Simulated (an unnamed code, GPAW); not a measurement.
# C(111) with CH2F on 25 % of the top atoms and H on the rest: bands and core levels, part 2 of 3

What would XPS and angle-resolved spectra of C(111) with CH2F on 25 % of the top atoms and H on the rest look like?

The unnamed code and GPAW 26.7.0; DFT, PBE, plane-wave PAW, default files, scalar-relativistic (the session's first sound run).

So far, gap on the k-mesh (eV): step 2 (relaxing the atoms) 2.91.

## Step 3: Bands by layer (continued)

The DOS has structure finer than the step of the table below, so its rows give means over 1 eV, whole bins alone (the curve runs from -27.5 to 7.94 eV). Peaks (eV: height): total -6.1: 15.3, -4.8: 13.9, -4.5: 14.2, 7.5: 16.6; C 2p -6.1: 12.7, -4.8: 12.2, -4.5: 11.0, -2.9: 10.1; C 2s -17.0: 3.27, -16.0: 3.60, -14.7: 4.78, -10.0: 3.31; H 1s -5.2: 1.32, -4.5: 1.73, 4.9: 1.42, 5.8: 1.61; F 2p -8.1: 1.44, -7.3: 1.33, -5.5: 1.03, -3.8: 2.64.

Table of DOS by E, zero at the valence-band maximum; means over each step; values in states/eV/cell:

| E (eV) | total | C 2p | C 2s | H 1s | F 2p | F 2s |
| --- | --- | --- | --- | --- | --- | --- |
| -26 | 1.57 | 0.136 | 0.103 | 0.0279 | 0.0256 | 1.28 |
| -25 | 0.429 | 0.0370 | 0.0282 | 0.00759 | 0.00698 | 0.348 |
| -24 | 0 | 0 | 0 | 0 | 0 | 0 |
| -23 | 0 | 0 | 0 | 0 | 0 | 0 |
| -22 | 0 | 0 | 0 | 0 | 0 | 0 |
| -21 | 0.0365 | 0.00375 | 0.0313 | 0.00121 | 2.9e-6 | 2.4e-5 |
| -20 | 1.04 | 0.201 | 0.802 | 0.0268 | 8.5e-5 | 6.2e-4 |
| -19 | 1.70 | 0.494 | 1.14 | 0.0515 | 3.3e-4 | 0.00180 |
| -18 | 2.55 | 0.865 | 1.59 | 0.0777 | 8.9e-4 | 0.00320 |
| -17 | 3.00 | 1.10 | 1.79 | 0.0882 | 0.00210 | 0.00480 |
| -16 | 4.52 | 1.68 | 2.64 | 0.150 | 0.00605 | 0.00931 |
| -15 | 4.25 | 1.59 | 2.47 | 0.144 | 0.0117 | 0.0102 |
| -14 | 3.68 | 1.38 | 2.04 | 0.184 | 0.0360 | 0.0237 |
| -13 | 4.00 | 1.55 | 1.92 | 0.330 | 0.116 | 0.0596 |
| -12 | 4.20 | 2.39 | 1.47 | 0.237 | 0.0453 | 0.0190 |
| -11 | 6.13 | 3.82 | 1.80 | 0.347 | 0.0933 | 0.0185 |
| -10 | 4.79 | 2.95 | 1.46 | 0.262 | 0.0787 | 0.0123 |
| -9 | 3.94 | 2.56 | 0.824 | 0.321 | 0.193 | 0.00951 |
| -8 | 9.57 | 6.48 | 1.07 | 0.865 | 1.04 | 0.0414 |
| -7 | 8.65 | 6.32 | 0.784 | 0.714 | 0.775 | 0.00830 |
| -6 | 10.7 | 8.63 | 0.678 | 0.661 | 0.710 | 0.00192 |
| -5 | 11.0 | 8.89 | 0.543 | 0.960 | 0.582 | 0.00218 |
| -4 | 12.3 | 9.33 | 0.415 | 1.12 | 1.34 | 0.00180 |
| -3 | 9.01 | 8.02 | 0.185 | 0.485 | 0.288 | 5.9e-4 |
| -2 | 5.50 | 5.02 | 0.0986 | 0.310 | 0.0537 | 6.8e-4 |
| -1 | 2.99 | 2.68 | 0.0577 | 0.196 | 0.0354 | 6.6e-4 |
| 0 | 0.450 | 0.446 | 4.0e-4 | 5.7e-4 | 1.9e-4 | 1.5e-5 |
| 1 | 0 | 0 | 0 | 0 | 0 | 0 |
| 2 | 0 | 0 | 0 | 0 | 0 | 0 |
| 3 | 0.928 | 0.139 | 0.0433 | 0.199 | 0.00353 | 0.00330 |
| 4 | 2.93 | 0.658 | 0.206 | 0.616 | 0.0597 | 0.0345 |
| 5 | 5.30 | 1.20 | 0.680 | 0.813 | 0.121 | 0.0335 |
| 6 | 9.38 | 2.85 | 1.50 | 0.990 | 0.0879 | 0.0198 |
| 7 | 12.5 | 4.94 | 1.67 | 0.853 | 0.0462 | 0.00902 |

Sums over each group's atoms; a table of it gives point samples, which can step over narrow peaks. DOS of the group against E, zero at the valence-band maximum; 7 of 16 lines; values in states/eV:

| E (eV) | other layers: C 2p | layer 1: C 2p | layer 3: C 2p | middle: C 2p | layer 2: C 2p | adsorbate: F 2p | adsorbate: H 1s |
| --- | --- | --- | --- | --- | --- | --- | --- |
| -26 | 0 | 2.3e-4 | 2.9e-6 | 0 | 6.0e-5 | 7.6e-4 | 8.3e-4 |
| -24 | 0 | 0 | 0 | 0 | 0 | 0 | 0 |
| -22 | 0 | 0 | 0 | 0 | 0 | 0 | 0 |
| -20 | 0.0853 | 0.0491 | 0.0525 | 0.0532 | 0.0472 | 1.1e-4 | 0.0181 |
| -18 | 0.0993 | 0.0505 | 0.0761 | 0.0712 | 0.0545 | 4.7e-4 | 0.0191 |
| -16 | 0.592 | 0.310 | 0.382 | 0.385 | 0.361 | 0.00646 | 0.0710 |
| -14 | 0.444 | 0.142 | 0.216 | 0.248 | 0.264 | 0.0449 | 0.140 |
| -12 | 0.451 | 0.258 | 0.161 | 0.152 | 0.282 | 0.0135 | 0.0487 |
| -10 | 1.94 | 0.888 | 0.866 | 0.944 | 0.922 | 0.132 | 0.180 |
| -8 | 1.86 | 1.18 | 1.05 | 0.985 | 0.658 | 1.31 | 0.655 |
| -6 | 3.83 | 2.14 | 1.88 | 1.78 | 2.02 | 0.654 | 0.376 |
| -4 | 3.34 | 1.73 | 1.34 | 1.70 | 1.50 | 1.28 | 0.420 |
| -2 | 1.76 | 0.804 | 0.893 | 0.854 | 1.00 | 0.0529 | 0.181 |
| 0 | 0.163 | 0.0666 | 0.101 | 0.0916 | 0.0337 | 1.8e-4 | 4.9e-4 |
| 2 | 0 | 0 | 0 | 0 | 0 | 0 | 0 |
| 4 | 0.228 | 0.0942 | 0.0318 | 0.0398 | 0.0347 | 0.0573 | 0.349 |
| 6 | 0.589 | 0.318 | 0.296 | 0.315 | 0.275 | 0.0888 | 0.497 |

Simulated valence spectra by photon energy, shown to 13 eV, since a deeper line would dwarf them at some energies; the 100 % can be that line's tail at the edge; this run's widths, added to any smearing of the DOS itself: Gaussian 0.45 eV, Lorentzian 0.2 eV plus 0.05 an eV of depth. The intensity by binding energy, zero at the valence-band maximum; values in % of the maximum within 13 eV:

| binding energy (eV) | 21.2 eV | 40.8 eV | 1486.7 eV | 9251.7 eV |
| --- | --- | --- | --- | --- |
| -1.0 | 1.76 | 1.51 | 1.60 | 1.27 |
| -0.5 | 2.68 | 2.15 | 1.93 | 1.46 |
| 0.0 | 6.90 | 4.81 | 2.92 | 1.84 |
| 0.5 | 13.0 | 8.80 | 5.08 | 3.14 |
| 1.0 | 25.4 | 17.6 | 8.84 | 4.98 |
| 1.5 | 40.9 | 28.6 | 13.5 | 7.22 |
| 2.0 | 49.1 | 34.1 | 16.2 | 8.66 |
| 2.5 | 64.5 | 45.6 | 22.7 | 12.3 |
| 3.0 | 77.1 | 59.5 | 30.1 | 14.7 |
| 3.5 | 92.2 | 88.2 | 51.1 | 23.1 |
| 4.0 | 99.6 | 95.3 | 59.4 | 28.9 |
| 4.5 | 96.7 | 80.0 | 53.1 | 31.1 |
| 5.0 | 89.7 | 73.9 | 53.2 | 33.3 |
| 5.5 | 85.0 | 74.5 | 57.3 | 35.9 |
| 6.0 | 86.9 | 75.7 | 61.1 | 40.4 |
| 6.5 | 68.0 | 63.3 | 54.3 | 36.6 |
| 7.0 | 71.5 | 69.7 | 65.3 | 46.3 |
| 7.5 | 75.5 | 77.6 | 76.9 | 56.1 |
| 8.0 | 71.7 | 75.9 | 82.9 | 63.7 |
| 8.5 | 56.7 | 58.3 | 72.0 | 58.6 |
| 9.0 | 36.8 | 35.4 | 59.7 | 53.3 |
| 9.5 | 27.0 | 24.9 | 55.0 | 51.8 |
| 10.0 | 32.3 | 29.3 | 76.7 | 73.9 |
| 10.5 | 34.1 | 31.9 | 87.2 | 84.5 |
| 11.0 | 28.2 | 31.7 | 90.6 | 88.0 |
| 11.5 | - | 27.3 | 84.4 | 82.7 |
| 12.0 | - | 23.1 | 78.8 | 77.9 |
| 12.5 | - | 21.9 | 85.7 | 85.3 |

Maxima picked by a test of local sharpness, so broad peaks and shoulders can be missing; peaks within 0.45 eV of a curve's cut are left out. Valence peaks, by row:

| photon energy (eV) | binding energy (eV) | height (% of the maximum within 13 eV) | main shell | its share (%) |
| --- | --- | --- | --- | --- |
| 21.2 | 10.34 | 34.33 | C 2p | 82.38 |
| 21.2 | 7.338 | 76.37 | C 2p | 78.05 |
| 21.2 | 5.888 | 88.46 | C 2p | 84.41 |
| 21.2 | 3.888 | 100 | C 2p | 78.38 |
| 40.8 | 25.59 | 6.009 | F 2s | 55.9 |
| 40.8 | 14.54 | 20.36 | C 2p | 45.77 |
| 40.8 | 13.04 | 22.98 | C 2p | 43.01 |
| 40.8 | 10.79 | 32.53 | C 2p | 63.87 |
| 40.8 | 7.488 | 77.65 | C 2p | 54.54 |
| 40.8 | 5.838 | 76.89 | C 2p | 63.45 |
| 40.8 | 3.788 | 100 | C 2p | 51.95 |
| 1487 | 25.59 | 176 | F 2s | 97.09 |
| 1487 | 15.69 | 102.8 | C 2s | 94.2 |
| 1487 | 14.64 | 112 | C 2s | 92.91 |
| 1487 | 13.39 | 104.6 | C 2s | 85.92 |
| 1487 | 10.89 | 91.22 | C 2s | 85.89 |
| 1487 | 8.038 | 83.19 | C 2s | 55.23 |
| 1487 | 5.888 | 61.78 | C 2s | 52.8 |
| 1487 | 3.838 | 61.57 | F 2p | 48.01 |
| 9252 | 25.59 | 215.9 | F 2s | 97.96 |
| 9252 | 15.69 | 104.6 | C 2s | 95.42 |
| 9252 | 14.64 | 113.6 | C 2s | 94.15 |
| 9252 | 13.39 | 105.1 | C 2s | 86.87 |
| 9252 | 10.89 | 88.55 | C 2s | 91.06 |
| 9252 | 8.138 | 64.45 | C 2s | 74.38 |
| 9252 | 5.938 | 40.67 | C 2s | 82.89 |

From the valence-band maximum. Planar mean, electrostatic potential against z:

| z (Å) | planar mean, electrostatic potential (eV) |
| --- | --- |
| 0.0 | 4.23 |
| 0.5 | 4.03 |
| 1.0 | 3.84 |
| 1.5 | 3.72 |
| 2.0 | 3.71 |
| 2.5 | 3.72 |
| 3.0 | 3.72 |
| 3.5 | 3.71 |
| 4.0 | 3.71 |
| 4.5 | 3.71 |
| 5.0 | 3.70 |
| 5.5 | 3.65 |
| 6.0 | 3.43 |
| 6.5 | 2.51 |
| 7.0 | -1.15 |
| 7.5 | -1.37 |
| 8.0 | -14.4 |
| 8.5 | -19.1 |
| 9.0 | -7.58 |
| 9.5 | -1.59 |
| 10.0 | -13.3 |
| 10.5 | -19.7 |
| 11.0 | -9.36 |
| 11.5 | -1.29 |
| 12.0 | -11.7 |
| 12.5 | -20.2 |
| 13.0 | -10.5 |
| 13.5 | -0.700 |
| 14.0 | -2.13 |
| 14.5 | -2.64 |
| 15.0 | -1.10 |
| 15.5 | 2.15 |
| 16.0 | 4.30 |
| 16.5 | 4.53 |
| 17.0 | 4.57 |
| 17.5 | 4.57 |
| 18.0 | 4.57 |
| 18.5 | 4.57 |
| 19.0 | 4.57 |
| 19.5 | 4.58 |
| 20.0 | 4.57 |
| 20.5 | 4.57 |
| 21.0 | 4.50 |
| 21.5 | 4.30 |

The intensity has structure finer than the step of the table below, so its rows give means over 1 eV, whole bins alone (the curve runs from -27.5 to 1.44 eV). Peaks (eV: height): F K -7.7: 77.7, -3.8: 99.6; F K, E along x -7.3: 73.5, -3.8: 133; F K, E along y -8.1: 75.1, -3.9: 74.2; F K, E along z -7.7: 93.8, -5.6: 77.7, -3.9: 91.8; C K -4.5: 100.0.

Shapes are the site's partial DOS without matrix elements, which overweights lines from ligand s bands. Table of intensity by emission energy less the core level's binding energy, zero at the valence-band maximum; means over each step; 7 of 8 lines; values in % of the unpolarised maximum:

| emission energy less the core level's binding energy (eV) | F K | F K, E along x | F K, E along y | F K, E along z | C K | C K, E along x | C K, E along y |
| --- | --- | --- | --- | --- | --- | --- | --- |
| -26 | 1.01 | 0.583 | 1.48 | 0.981 | 0.859 | 0.599 | 1.17 |
| -25 | 0.929 | 0.543 | 1.34 | 0.898 | 0.843 | 0.618 | 1.12 |
| -24 | 0.425 | 0.283 | 0.580 | 0.411 | 0.570 | 0.508 | 0.665 |
| -23 | 0.282 | 0.215 | 0.358 | 0.273 | 0.594 | 0.582 | 0.641 |
| -22 | 0.260 | 0.212 | 0.316 | 0.252 | 0.803 | 0.807 | 0.837 |
| -21 | 0.278 | 0.232 | 0.330 | 0.271 | 1.46 | 1.46 | 1.48 |
| -20 | 0.323 | 0.267 | 0.380 | 0.322 | 3.21 | 3.32 | 3.34 |
| -19 | 0.404 | 0.322 | 0.474 | 0.415 | 5.93 | 6.18 | 6.19 |
| -18 | 0.539 | 0.411 | 0.644 | 0.561 | 8.75 | 9.36 | 9.37 |
| -17 | 0.791 | 0.567 | 0.981 | 0.826 | 11.6 | 12.4 | 12.4 |
| -16 | 1.25 | 0.854 | 1.65 | 1.24 | 14.7 | 15.8 | 15.8 |
| -15 | 2.22 | 1.47 | 3.21 | 1.97 | 16.5 | 18.2 | 18.2 |
| -14 | 4.71 | 3.04 | 7.38 | 3.70 | 17.0 | 18.6 | 18.5 |
| -13 | 7.84 | 5.12 | 12.8 | 5.59 | 18.3 | 19.3 | 19.5 |
| -12 | 7.21 | 5.10 | 11.8 | 4.73 | 25.4 | 26.7 | 27.0 |
| -11 | 9.27 | 7.05 | 15.3 | 5.50 | 36.6 | 34.2 | 34.2 |
| -10 | 11.7 | 9.41 | 17.5 | 8.25 | 33.5 | 31.8 | 31.6 |
| -9 | 30.4 | 25.4 | 37.8 | 28.0 | 36.9 | 36.9 | 35.9 |
| -8 | 71.2 | 59.7 | 71.5 | 82.4 | 61.2 | 58.8 | 58.0 |
| -7 | 67.7 | 69.6 | 60.6 | 72.8 | 68.1 | 66.5 | 65.0 |
| -6 | 61.7 | 57.6 | 58.1 | 69.3 | 84.0 | 80.7 | 80.6 |
| -5 | 59.7 | 66.0 | 48.8 | 64.2 | 94.4 | 90.2 | 89.9 |
| -4 | 88.2 | 118 | 66.0 | 80.0 | 96.6 | 94.4 | 92.2 |
| -3 | 44.6 | 60.6 | 34.1 | 39.1 | 83.7 | 85.7 | 83.8 |
| -2 | 10.7 | 10.6 | 8.50 | 13.0 | 57.8 | 57.9 | 57.5 |
| -1 | 5.06 | 3.70 | 3.91 | 7.56 | 29.8 | 31.2 | 31.1 |
| 0 | 1.66 | 1.69 | 1.39 | 1.88 | 8.15 | 10.6 | 10.5 |

Shapes are the site's partial DOS without matrix elements, which overweights lines from ligand s bands. Emission peaks, by row:

| line | energy (eV) | height (%) |
| --- | --- | --- |
| F K | -12.84 | 8.272 |
| F K | -7.688 | 77.72 |
| F K | -5.638 | 63.41 |
| F K | -3.788 | 100 |
| F K, E along x | -7.238 | 73.54 |
| F K, E along x | -3.788 | 133.7 |
| F K, E along y | -12.84 | 13.57 |
| F K, E along y | -8.038 | 75.25 |
| F K, E along y | -5.938 | 59.01 |
| F K, E along y | -3.838 | 74.41 |
| F K, E along z | -7.688 | 93.95 |
| F K, E along z | -5.538 | 77.71 |
| F K, E along z | -3.838 | 92.11 |
| C K | -10.69 | 38.64 |
| C K | -7.288 | 68.87 |
| C K | -4.438 | 100 |
| C K, E along x | -14.54 | 19.25 |
| C K, E along x | -10.84 | 34.98 |
| C K, E along x | -7.238 | 67.91 |
| C K, E along x | -5.738 | 86.85 |
| C K, E along x | -4.438 | 95.37 |
| C K, E along y | -14.54 | 19.18 |
| C K, E along y | -10.84 | 34.91 |
| C K, E along y | -7.288 | 66.38 |
| C K, E along y | -5.738 | 86.94 |
| C K, E along y | -4.538 | 94.31 |
| C K, E along z | -10.64 | 46.48 |
| C K, E along z | -7.388 | 72.52 |
| C K, E along z | -4.438 | 110.4 |

Recipe: projected DOS times atomic cross section and asymmetry factor (linear light, 54.7° from the polarisation), occupied states only, Fermi edge at 20 K, a Lorentzian width of 0.2 eV growing by 0.05 eV per eV of binding energy, and a resolution of 0.45 eV. Each atom is damped by exp[−depth/(λ cos θ)], θ = 45° from the normal, λ from the universal curve. Curves are cut 10 eV under the photon energy, above any shell that the free atom's threshold puts out of reach, or at the lower edge of the window: 11.2 eV at 21.2 eV, 27.5 eV at 40.8 eV, 27.5 eV at 1486.7 eV and 27.5 eV at 9251.7 eV. Matrix elements of the solid and inelastic losses aren't modelled, nor non-dipole terms, which matter above 3 keV.

Share of each shell in the spectrum's area (%), by photon energy:

| shell | 21.2 eV | 40.8 eV | 1486.7 eV | 9251.7 eV |
| --- | --- | --- | --- | --- |
| C 2s | 2.0 | 12.3 | 60.8 | 64.5 |
| C 2p | 83.2 | 59.4 | 6.1 | 1.1 |
| F 2s | 0.0 | 1.2 | 25.7 | 32.8 |
| F 2p | 8.2 | 23.6 | 7.2 | 1.5 |
| H 1s | 6.6 | 3.5 | 0.2 | 0.1 |

Cross sections used, in Mb an electron:

| shell | 21.2 eV | 40.8 eV | 1486.7 eV | 9251.7 eV |
| --- | --- | --- | --- | --- |
| C 2s | 0.58 | 0.56 | 3.1e-4 | 1.3e-6 |
| C 2p | 2.7 | 0.84 | 9.8e-6 | 6.5e-9 |
| F 2s | - | 0.25 | 0.0014 | 8.0e-6 |
| F 2p | 2.0 | 1.6 | 1.3e-4 | 1.2e-7 |
| H 1s | 1.9 | 0.29 | 3.0e-6 | 6.0e-9 |

Regions along c: top from 12.4 to 19.1 Å, middle from 9.2 to 12.4 Å, bottom from 3.0 to 9.2 Å. The top region's edge passes close to a layer, so the weights are only a guide.

States with weight above 0.08 nearest the zero at K of the zone, within the window kept, -6.5 to 7.4 eV (levels that the program groups as degenerate share a row):

| E (eV) | weight, total | weight, top | weight, middle | weight, bottom |
| --- | --- | --- | --- | --- |
| -4.96 | 0.63 | 0.15 | 0.39 | 0.10 |
| -4.91 | 0.75 | 0.05 | 0.41 | 0.30 |
| -4.89 | 0.27 | 0.05 | 0.17 | 0.05 |
| -4.84 | 0.25 | 0.05 | 0.16 | 0.04 |
| -4.60 | 0.87 | 0.22 | 0.24 | 0.40 |
| -4.37 | 0.12 | 0.10 | 0.02 | 0.00 |
| -3.60 | 0.09 | 0.08 | 0.01 | 0.00 |
| -3.41 | 0.17 | 0.15 | 0.01 | 0.00 |
| 4.61 | 0.17 | 0.15 | 0.02 | 0.00 |
| 5.09 | 0.12 | 0.10 | 0.02 | 0.00 |

States with weight above 0.08 nearest the zero at Γ of the zone, within the window kept, -6.5 to 7.4 eV (levels that the program groups as degenerate share a row):

| E (eV) | weight, total | weight, top | weight, middle | weight, bottom |
| --- | --- | --- | --- | --- |
| -3.82 | 0.12 | 0.11 | 0.01 | 0.01 |
| -1.99 | 1.00 | 0.13 | 0.70 | 0.17 |
| -1.98 | 1.00 | 0.12 | 0.70 | 0.17 |
| -1.19 | 0.92 | 0.23 | 0.42 | 0.27 |
| -1.06 | 1.00 | 0.27 | 0.28 | 0.45 |
| -1.05 | 0.99 | 0.27 | 0.27 | 0.45 |
| -0.01 | 1.00 | 0.14 | 0.50 | 0.36 |
| 0.00 | 1.00 | 0.14 | 0.50 | 0.35 |
| 2.91 | 0.99 | 0.02 | 0.05 | 0.84 |
| 3.38 | 0.73 | 0.66 | 0.02 | 0.02 |

States with weight above 0.08 nearest the zero at M of the zone, within the window kept, -6.5 to 7.4 eV (levels that the program groups as degenerate share a row):

| E (eV) | weight, total | weight, top | weight, middle | weight, bottom |
| --- | --- | --- | --- | --- |
| -4.20 | 0.69 | 0.19 | 0.18 | 0.33 |
| -3.94 | 0.28 | 0.14 | 0.06 | 0.08 |
| -3.82 | 0.14 | 0.11 | 0.01 | 0.01 |
| -3.23 | 0.20 | 0.04 | 0.10 | 0.07 |
| -3.11 | 0.32 | 0.07 | 0.16 | 0.09 |
| -2.97 | 0.32 | 0.08 | 0.16 | 0.08 |
| -2.94 | 0.21 | 0.03 | 0.11 | 0.07 |
| -2.92 | 0.78 | 0.12 | 0.41 | 0.25 |
| -2.84 | 0.12 | 0.05 | 0.05 | 0.02 |
| 3.38 | 0.13 | 0.12 | 0.01 | 0.00 |

The largest force component on a free atom is 0.015 eV/Å, so the atoms are at rest for these settings too.

Cost of the run (unnamed code, SCF, states at listed k-points and DOS, PBE, H9C25F, 35 atoms, k-mesh 6×6×1, cutoff 420 eV): 77 s of wall time on 8 threads of Arm Neoverse V1, shared host.

[end of part 2 of 3]

[Hosts, paths, dates, database ids (printed as entryN), source tags and the programs' standing remarks are cut or masked in the printed files.]

[Maps of the electrostatic potential energy from the unnamed code leave out the sawtooth potential of an applied field or a dipole correction, so their vacuum need not be flat; work functions include it.]
